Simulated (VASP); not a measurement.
# Find the fault: Mg, nudged elastic band

Mg, defect, 15 atoms in the cell. PBE, nudged elastic band; PAW potentials Mg (PBE set).

NSW stops the run before it has reached its goal.

The input:

INCAR.step1:
```
SYSTEM = Mg
ALGO = Normal ; EDIFF = 1E-6
EDIFFG = -0.02 ; ENCUT = 200
IBRION = 2 ; ISIF = 2
ISMEAR = 1 ; KPAR = 3
LASPH = .TRUE. ; LCHARG = .FALSE.
LREAL = .FALSE. ; LWAVE = .FALSE.
NELM = 100 ; NSW = 100
POTIM = 0.5 ; PREC = Normal
SIGMA = 0.1
```

INCAR.step3:
```
SYSTEM = Mg
ALGO = Normal ; EDIFF = 1E-6
EDIFFG = -0.05 ; ENCUT = 200
IBRION = 1 ; IMAGES = 3
ISMEAR = 1 ; LASPH = .TRUE.
LCHARG = .FALSE. ; LREAL = .FALSE.
LWAVE = .FALSE. ; NELM = 100
NSW = 40 ; POTIM = 0.3
PREC = Normal ; SIGMA = 0.1
SPRING = -200
```

KPOINTS:
```
k-points
0
Gamma
  4 4 2
```

00/POSCAR:
```
Mg
1.0
    6.4186000000      0.0000000000      0.0000000000
   -3.2093000000      5.5586706568      0.0000000000
    0.0000000000      0.0000000000     10.4206000000
Mg
15
Direct
    0.3333333334      0.1666666666      0.8750000000
    0.3351871481      0.6675935739      0.3750000000
    0.3321900694      0.6660950346      0.8750000000
    0.8324064261      0.1648128519      0.3750000000
    0.8339049654      0.1678099306      0.8750000000
    0.8324064261      0.6675935739      0.3750000000
    0.8339049654      0.6660950346      0.8750000000
    0.1675034537      0.3324965463      0.1252577357
    0.1675034537      0.3324965463      0.6247422643
    0.1675034538      0.8350069076      0.1252577357
    0.1675034538      0.8350069076      0.6247422643
    0.6649930924      0.3324965463      0.1252577357
    0.6649930924      0.3324965463      0.6247422643
    0.6666666666      0.8333333334      0.1254611617
    0.6666666666      0.8333333334      0.6245388383
```

01/POSCAR:
```
Mg
1.0
    6.4186000000      0.0000000000      0.0000000000
   -3.2093000000      5.5586706568      0.0000000000
    0.0000000000      0.0000000000     10.4206000000
Mg
15
Direct
    0.3303463609      0.1696536391      0.8708977690
    0.3317367219      0.6697212354      0.3707688977
    0.3294889129      0.6685973309      0.8708977690
    0.8302787646      0.1682632781      0.3707688977
    0.8314026691      0.1705110871      0.8708977690
    0.8298603751      0.6701396249      0.3707180402
    0.8309842796      0.6690157204      0.8709486264
    0.2059739511      0.2940260489      0.1834621995
    0.1645164791      0.3354835209      0.6206400315
    0.1640530222      0.8371345633      0.1210266351
    0.1648022959      0.8375092002      0.6206400315
    0.6628654367      0.3359469779      0.1210266351
    0.6624907998      0.3351977042      0.6206400315
    0.6641206173      0.8358793827      0.1211792046
    0.6637459805      0.8362540195      0.6204874621
```

02/POSCAR:
```
Mg
1.0
    6.4186000000      0.0000000000      0.0000000000
   -3.2093000000      5.5586706568      0.0000000000
    0.0000000000      0.0000000000     10.4206000000
Mg
15
Direct
    0.3273593884      0.1726406116      0.8667955379
    0.3282862957      0.6718488969      0.3665377954
    0.3267877564      0.6710996272      0.8667955379
    0.8281511031      0.1717137043      0.3665377954
    0.8289003728      0.1732122436      0.8667955379
    0.8273143242      0.6726856758      0.3664360804
    0.8280635938      0.6719364062      0.8668972529
    0.2444444485      0.2555555515      0.2416666633
    0.1615295046      0.3384704954      0.6165377988
    0.1606025906      0.8392622190      0.1167955345
    0.1621011381      0.8400114927      0.6165377988
    0.6607377810      0.3393974095      0.1167955345
    0.6599885073      0.3378988620      0.6165377988
    0.6615745681      0.8384254319      0.1168972475
    0.6608252943      0.8391747057      0.6164360858
```

03/POSCAR:
```
Mg
1.0
    6.4186000000      0.0000000000      0.0000000000
   -3.2093000000      5.5586706568      0.0000000000
    0.0000000000      0.0000000000     10.4206000000
Mg
15
Direct
    0.3243724159      0.1756275841      0.8626933069
    0.3248358695      0.6739765584      0.3623066931
    0.3240865999      0.6736019235      0.8626933069
    0.8260234416      0.1751641305      0.3623066931
    0.8263980765      0.1759134001      0.8626933069
    0.8247682732      0.6752317268      0.3621541207
    0.8251429081      0.6748570919      0.8628458793
    0.2829149459      0.2170850541      0.2998711271
    0.1585425300      0.3414574700      0.6124355661
    0.1571521590      0.8413898747      0.1125644339
    0.1593999803      0.8425137853      0.6124355661
    0.6586101253      0.3428478411      0.1125644339
    0.6574862147      0.3406000198      0.6124355661
    0.6590285188      0.8409714812      0.1126152904
    0.6579046082      0.8420953918      0.6123847096
```

04/POSCAR:
```
Mg
1.0
    6.4186000000      0.0000000000      0.0000000000
   -3.2093000000      5.5586706568      0.0000000000
    0.0000000000      0.0000000000     10.4206000000
Mg
15
Direct
    0.3213854434      0.1786145567      0.8585910758
    0.3213854434      0.6761042199      0.3580755908
    0.3213854434      0.6761042199      0.8585910758
    0.8238957801      0.1786145567      0.3580755908
    0.8238957801      0.1786145567      0.8585910758
    0.8222222223      0.6777777777      0.3578721609
    0.8222222223      0.6777777777      0.8587945058
    0.3213854433      0.1786145567      0.3580755908
    0.1555555555      0.3444444445      0.6083333333
    0.1537017275      0.8435175305      0.1083333333
    0.1566988224      0.8450160779      0.6083333333
    0.6564824696      0.3462982726      0.1083333333
    0.6549839221      0.3433011777      0.6083333333
    0.6564824696      0.8435175305      0.1083333333
    0.6549839221      0.8450160779      0.6083333333
```

POSCAR.step1:
```
Mg
1.0
    6.4186000000      0.0000000000      0.0000000000
   -3.2093000000      5.5586706568      0.0000000000
    0.0000000000      0.0000000000     10.4206000000
Mg
15
Direct
    0.3333333334      0.1666666666      0.8750000000
    0.3333333334      0.6666666666      0.3750000000
    0.3333333334      0.6666666666      0.8750000000
    0.8333333334      0.1666666666      0.3750000000
    0.8333333334      0.1666666666      0.8750000000
    0.8333333334      0.6666666666      0.3750000000
    0.8333333334      0.6666666666      0.8750000000
    0.1666666666      0.3333333334      0.1250000000
    0.1666666666      0.3333333334      0.6250000000
    0.1666666667      0.8333333334      0.1250000000
    0.1666666667      0.8333333334      0.6250000000
    0.6666666666      0.3333333334      0.1250000000
    0.6666666666      0.3333333334      0.6250000000
    0.6666666666      0.8333333334      0.1250000000
    0.6666666666      0.8333333334      0.6250000000
```

POSCAR.step2:
```
Mg
1.0
    6.4186000000      0.0000000000      0.0000000000
   -3.2093000000      5.5586706568      0.0000000000
    0.0000000000      0.0000000000     10.4206000000
Mg
15
Direct
    0.3333333334      0.1666666666      0.8750000000
    0.3333333334      0.6666666666      0.3750000000
    0.3333333334      0.6666666666      0.8750000000
    0.8333333334      0.1666666666      0.3750000000
    0.8333333334      0.1666666666      0.8750000000
    0.8333333334      0.6666666666      0.3750000000
    0.8333333334      0.6666666666      0.8750000000
    0.3333333333      0.1666666666      0.3750000000
    0.1666666666      0.3333333334      0.6250000000
    0.1666666667      0.8333333334      0.1250000000
    0.1666666667      0.8333333334      0.6250000000
    0.6666666666      0.3333333334      0.1250000000
    0.6666666666      0.3333333334      0.6250000000
    0.6666666666      0.8333333334      0.1250000000
    0.6666666666      0.8333333334      0.6250000000
```

Commands (each step's output is kept before the next begins):
```
cat potpaw_PBE.64/Mg/POTCAR > POTCAR
cp INCAR.step1 INCAR
cp POSCAR.step1 POSCAR
mpirun -np 3 vasp_std > vasp.out
cp POSCAR.step2 POSCAR
mpirun -np 3 vasp_std > vasp.out
# 00 and 04 hold the relaxed ends, the second shifted as a whole so that the mean position stays; the images between are interpolated (pair-distance (IDPP))
cp INCAR.step3 INCAR
mpirun -np 3 vasp_std > vasp.out
```

## Answer

Cause: springs far too stiff. SPRING couples neighbouring images of the band. The stiffer the springs, the shorter the steps that the band can take.

Changes that mend it:
```
(step 3)
- SPRING = -200
+ SPRING = -5
```

The faulty run was also given a lower NSW, to keep it short.

Cost: 3 timed runs behind this (inputs of 15 atoms; 1 unconverged or failed) lasted 2.5 to 59 min of wall time each, on 3 MPI ranks of Intel Xeon 6975P-C (Granite Rapids). For example: PBE path search, 2.5 min; PBE relaxation, 59 min. The times give a sense of scale, and aren't a controlled comparison. The hosts were shared with other jobs, which can slow a run.
